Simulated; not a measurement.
The system is MoP.

```
Mo P
1.0
     0.00000    2.47573    2.47573
     2.47573    0.00000    2.47573
     2.47573    2.47573    0.00000
Mo P
1 1
Direct
  0.50000 0.50000 0.50000
  0.00000 0.00000 0.00000
```

The cell was built by a generator and needn't be a form met in nature.

```yaml
Program: an electronic-structure code
Task: relaxation of cell and atoms
Functional: HSEsol
Potentials_or_basis: built-in PAW
Cutoff: "420 eV (not typed: the program's choice for these potentials)"
k_mesh: 5 × 5 × 5
Occupations: fermi-dirac, width 0.05 eV
Spin: no spin polarisation
```

At the start: volume 15.17 Å³/atom.

Problem. How do energy, volume and symmetry change on relaxing?

Solution. It ends after 5 steps and the volume is 14.50 Å³/atom (-4.5 %); space group Fm-3m (No. 225, to 0.05 Å).

The path:
| step | energy change (eV) | largest force (eV/Å) | volume (Å³) |
| --- | --- | --- | --- |
| 1 | 0.0000 | 0.0000 | 30.35 |
| 2 | -0.0376 | 0.0000 | 28.63 |
| 3 | -0.0407 | 0.0000 | 29.02 |
| 4 | -0.0407 | 0.0000 | 28.99 |
| 5 | -0.0405 | 0.0000 | 28.99 |

Final structure:
```
CELL_PARAMETERS angstrom
0.00000 2.43830 2.43830
2.43830 0.00000 2.43830
2.43830 2.43830 0.00000
ATOMIC_POSITIONS crystal
Mo 0.50000 0.50000 0.50000
P 0.00000 0.00000 0.00000
```

Caveat: the k mesh is coarse (spacing up to 0.44 Å⁻¹), so the values aren't converged, least of all with exact exchange; the plane-wave basis is chosen anew once the cell has moved, so the energies of steps on either side of that aren't comparable; the PAW data sets come from PBE, with cores solved anew for the run's functional, which leaves a small shift of forces and pressure.

Run time: the HSEsol cell relaxation behind this (2 atoms in its input) needed 34 s of wall time on one NVIDIA H100 GPU, with 2 threads of AMD EPYC 7R13 (Zen 3). The host was shared, so the time is rough. The program was a development build.
